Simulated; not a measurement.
Computed with an electronic-structure code, DFT PBE, scalar-relativistic, plane waves, PAW. All cells share a 420 eV cutoff and Γ-centred k meshes spaced about 0.3 Å⁻¹ or finer (0.25 for metals, 2π included). No spin polarisation in the final relaxations.

Temperature and zero-point effects are left out. All come from trial cells, and lower structures may exist.

Problem. Order these relaxed structures of Al3B2W by energy, lowest first, with the energy over the lowest of them.
1.

```cif
data_structure
_symmetry_space_group_name_H-M 'Amm2'
_symmetry_Int_Tables_number 38
_cell_length_a 3.0929
_cell_length_b 3.2683
_cell_length_c 13.9894
_cell_angle_alpha 90.000
_cell_angle_beta 90.000
_cell_angle_gamma 90.000
_cell_volume 141.41
loop_
_atom_site_label
_atom_site_type_symbol
_atom_site_symmetry_multiplicity
_atom_site_Wyckoff_symbol
_atom_site_fract_x
_atom_site_fract_y
_atom_site_fract_z
_atom_site_occupancy
Al1 Al 2 a 0.00000 0.00000 0.19836 1
Al2 Al 2 b 0.50000 0.50000 0.29975 1
Al3 Al 2 b 0.50000 0.50000 0.08697 1
B1 B 2 a 0.00000 0.00000 0.03460 1
B2 B 2 b 0.50000 0.50000 0.46813 1
W1 W 2 a 0.00000 0.00000 0.41219 1
```

2.

```cif
data_structure
_symmetry_space_group_name_H-M 'Amm2'
_symmetry_Int_Tables_number 38
_cell_length_a 3.0258
_cell_length_b 3.3704
_cell_length_c 14.0593
_cell_angle_alpha 90.000
_cell_angle_beta 90.000
_cell_angle_gamma 90.000
_cell_volume 143.38
loop_
_atom_site_label
_atom_site_type_symbol
_atom_site_symmetry_multiplicity
_atom_site_Wyckoff_symbol
_atom_site_fract_x
_atom_site_fract_y
_atom_site_fract_z
_atom_site_occupancy
Al1 Al 2 b 0.50000 0.50000 0.30064 1
Al2 Al 2 a 0.00000 0.00000 0.41153 1
Al3 Al 2 b 0.50000 0.50000 0.09314 1
B1 B 2 a 0.00000 0.00000 0.03066 1
B2 B 2 b 0.50000 0.50000 0.46443 1
W1 W 2 a 0.00000 0.00000 0.19961 1
```

3.

```cif
data_structure
_symmetry_space_group_name_H-M 'P3m1'
_symmetry_Int_Tables_number 156
_cell_length_a 2.9731
_cell_length_b 2.9731
_cell_length_c 9.9169
_cell_angle_alpha 90.000
_cell_angle_beta 90.000
_cell_angle_gamma 120.000
_cell_volume 75.91
loop_
_atom_site_label
_atom_site_type_symbol
_atom_site_symmetry_multiplicity
_atom_site_Wyckoff_symbol
_atom_site_fract_x
_atom_site_fract_y
_atom_site_fract_z
_atom_site_occupancy
Al1 Al 1 a 0.00000 0.00000 0.82465 1
Al2 Al 1 b 0.33333 0.66667 0.38345 1
Al3 Al 1 c 0.66667 0.33333 0.60772 1
B1 B 1 b 0.33333 0.66667 0.99730 1
B2 B 1 c 0.66667 0.33333 0.00240 1
W1 W 1 a 0.00000 0.00000 0.16449 1
```

4.

```cif
data_structure
_symmetry_space_group_name_H-M 'Cm'
_symmetry_Int_Tables_number 8
_cell_length_a 9.2786
_cell_length_b 3.2367
_cell_length_c 6.2596
_cell_angle_alpha 90.000
_cell_angle_beta 129.418
_cell_angle_gamma 90.000
_cell_volume 145.23
loop_
_atom_site_label
_atom_site_type_symbol
_atom_site_symmetry_multiplicity
_atom_site_Wyckoff_symbol
_atom_site_fract_x
_atom_site_fract_y
_atom_site_fract_z
_atom_site_occupancy
Al1 Al 2 a 0.08210 0.50000 0.84811 1
Al2 Al 2 a 0.92345 0.50000 0.15479 1
Al3 Al 2 a 0.17955 0.00000 0.59011 1
B1 B 2 a 0.38218 0.50000 0.84226 1
B2 B 2 a 0.60920 0.50000 0.15112 1
W1 W 2 a 0.82351 0.00000 0.41362 1
```

Solution. 4 (0 meV/atom), 3 (18 meV/atom), 1 (72 meV/atom), 2 (91 meV/atom). Forms: 4 Cm; 3 P3m1; 1 Amm2; 2 Amm2. Counting B atoms around Al and W (those within 1.25 times the shortest such distance or 1.15 times the sum of covalent radii; a plus sign parts nearer from farther groups; the shortest distance is added where it is long for a bond; a slash parts the counts of unlike sites): cell 4 has Al 3/4+1, W 3; cell 3 has Al 4 from 3.8 Å/4 from 3.9 Å/6 from 2.4 Å, W 6; cell 1 has Al 1/6, W 6; cell 2 has Al 1/6/6 from 2.4 Å, W 1. Cell 4 holds B–B pairs (shortest 1.73 Å); cell 3 holds B–B nets (shortest 1.72 Å); cell 1 holds B–B chains (shortest 1.80 Å); cell 2 holds B–B chains (shortest 1.78 Å).

These runs have no spin–orbit coupling, which can matter for W. A magnetic state wasn't ruled out in cells without spin, among them Cm, P3m1, Amm2 at 11.8 Å³/atom, Amm2 at 11.9 Å³/atom. Cells relaxed within their symmetry can be saddle points. Some candidate types were left out of the draw beforehand, so a known form may be missing.

Time and hardware: 8 of the runs behind this (PBE cell relaxation; inputs of 6 atoms) took 14 s to 3.7 min of wall time each (median 66 s), on one thread of Arm Neoverse V2. Launch command: `dft run input.yaml --threads 1 --pin off --max-ram 2560MiB --backend cpu --events-out ev --progress --plain --runs-dir out`. The hosts were shared, and the program was a development build.
